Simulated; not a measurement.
## What settings do to one calculation: rocksalt alloy of MgO and CaO (2 of 8 Mg sites exchanged), 16 atoms with displaced atoms

unnamed code (PAW, plane waves), atoms fixed. The base input:

```yaml
crystal:
  lattice:
    - [0.000000, 4.319511, 4.319511]
    - [4.319511, 0.000000, 4.319511]
    - [4.319511, 4.319511, 0.000000]
  atoms:
    - { symbol: O, position: [0.756392, 0.225862, 0.257817] }
    - { symbol: O, position: [0.206810, 0.759303, 0.760624] }
    - { symbol: O, position: [0.286775, 0.737580, 0.245160] }
    - { symbol: O, position: [0.757825, 0.244815, 0.768774] }
    - { symbol: O, position: [0.202516, 0.247374, 0.804748] }
    - { symbol: O, position: [0.734116, 0.775666, 0.262000] }
    - { symbol: O, position: [0.251442, 0.251760, 0.227233] }
    - { symbol: O, position: [0.741556, 0.773244, 0.726836] }
    - { symbol: Mg, position: [0.006801, 0.965833, 0.020528] }
    - { symbol: Mg, position: [0.493856, 0.474478, 0.504519] }
    - { symbol: Mg, position: [0.508672, 0.458580, 0.020748] }
    - { symbol: Mg, position: [0.473359, 0.988688, 0.523746] }
    - { symbol: Mg, position: [0.499549, 0.995521, 0.000339] }
    - { symbol: Mg, position: [0.020529, 0.499659, 0.512197] }
    - { symbol: Ca, position: [0.984287, 0.986009, 0.472778] }
    - { symbol: Ca, position: [0.991081, 0.525273, 0.988526] }
kpoints:
  mp_grid: { grid: [2, 2, 2], shift: [0.5, 0.5, 0.5] }
hamiltonian:
  xc: pbesol
scf:
  occupations: { method: fermi_dirac, width: 0.01 }
output:
  forces: true
  eigenvalues: true
  stress: true
  populations: true
```

Command:

```sh
dft run in.yaml --threads 7 --pin off --max-ram 13300MiB --runs-dir r --events-out ev --progress --plain
```

It converged in 8 iterations and 2.1 s of wall time on 7 threads of a Neoverse-V2 processor, on a host shared with other runs; peak host memory 0.7 GiB; largest force component 4.83 eV/Å, pressure 14.33 GPa. The cutoff was the default, 420 eV. The base isn't a converged reference: it has few k points, and its atoms are unrelaxed. Each run below changes the keys shown and caps the iterations.

| run | changed | ending | iterations | free energy less the base (meV per atom) | rms change of forces (eV/Å) | change of pressure (GPa) | wall time (s, shared host) |
| --- | --- | --- | --- | --- | --- | --- | --- |
| 1 | ecutwfc 180 eV, n_extra_bands 60, initial_magnetization 4, max_iter 60 | converged | 15 | 6755.2 | 1.250 | 2.40 | 2.4 CPU |
| 2 | xc_grid 2 (2 is the default), mixing algorithm anderson, max_iter 70 | converged | 8 | 0.0 | 0.000 | 0.00 | 1.7 CPU |
| 3 | xc_grid 2 (2 is the default), xc lda, accuracy high, max_iter 60 | converged | 11 | other zero | 0.084 | -5.83 | 2.2 CPU |
| 4 | dispersion d4, max_iter 100 | converged | 8 | other zero | 0.013 | -1.69 | 1.7 CPU |
| 5 | ecutrho_ratio 3, max_iter 60, total_charge 6 | converged | 14 | other zero | 0.856 | 41.70 | 2.6 CPU |
| 6 | n_extra_bands 1, ecutwfc 650 eV, max_iter 60, total_charge -1 | converged | 9 | other zero | 0.538 | 0.94 | 3 CPU |
| 7 | xc_grid 2 (2 is the default), accuracy low (cutoff and grids as in the base), dispersion d4, max_iter 100 | converged | 8 | other zero | 0.013 | -1.69 | 1.7 CPU |
| 8 | mixing algorithm broyden, initial_magnetization 2, max_iter 50 | converged | 18 | 0.0 | 0.000 | 0.00 | 4.9 CPU |

«Other zero»: another functional, charge or dispersion term moves the zero of energy, so the difference says nothing of accuracy.

Which changes leave the result alone, and which of the same physical model moves the forces most?

The forces move by under 0.002 eV/Å in runs 2, 8. Run 1 (ecutwfc 180 eV, n_extra_bands 60, initial_magnetization 4, max_iter 60) moves them most among the runs with the same functional, charge and dispersion term, by 1.250 eV/Å.
